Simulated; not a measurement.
The calculation used an electronic-structure code, DFT PBE, scalar-relativistic, plane waves, PAW. All cells share a 420 eV cutoff and Γ-centred k meshes spaced about 0.3 Å⁻¹ or finer (0.25 for metals, 2π included). These runs have no spin polarisation.

A search over trial structures of TiCr2 gave this relaxed cell.

```yaml
crystal:
  lattice:
    - [0.00000, 3.43009, 3.43009]
    - [3.43009, 0.00000, 3.43009]
    - [3.43009, 3.43009, 0.00000]
  atoms:
    - { symbol: Ti, position: [0.25000, 0.25000, 0.25000] }
    - { symbol: Ti, position: [0.00000, 0.00000, 0.00000] }
    - { symbol: Cr, position: [0.62500, 0.62500, 0.12500] }
    - { symbol: Cr, position: [0.12500, 0.62500, 0.62500] }
    - { symbol: Cr, position: [0.62500, 0.12500, 0.62500] }
    - { symbol: Cr, position: [0.62500, 0.62500, 0.62500] }
```

Question: Is it a true minimum?

Answer: As far as tested, yes. The phonons on a 2×2×2 q mesh of the computed 6-atom cell show no imaginary mode. (Phonon run: 8×8×8 k mesh, Gaussian smearing of 0.10 eV.) The optical modes at Γ run from 226 to 406 cm⁻¹. The cell is of the cubic Laves (C15) type. Ti has 12 Cr at 2.84 Å and 4 Ti at 2.97 Å; Cr is surrounded by 6 Cr at 2.43 Å and 6 Ti at 2.84 Å.

Spin polarisation was left out, though Cr can carry moments; a magnetic state may lie lower. Phonons of metals hang on the k mesh and the smearing.

Wall-clock times, where recorded: PBE cell relaxation (6 atoms), 29 s on one thread; PBE phonon run, 6.1 min on 3 threads. They ran on Arm Neoverse V2. Launch command of the longer: `dft run input.yaml --threads 3 --pin off --max-ram 7680MiB --backend cpu --events-out ev --progress --plain --runs-dir out`. The times give a sense of scale, and aren't a controlled comparison. The hosts were shared, and the program was a development build.
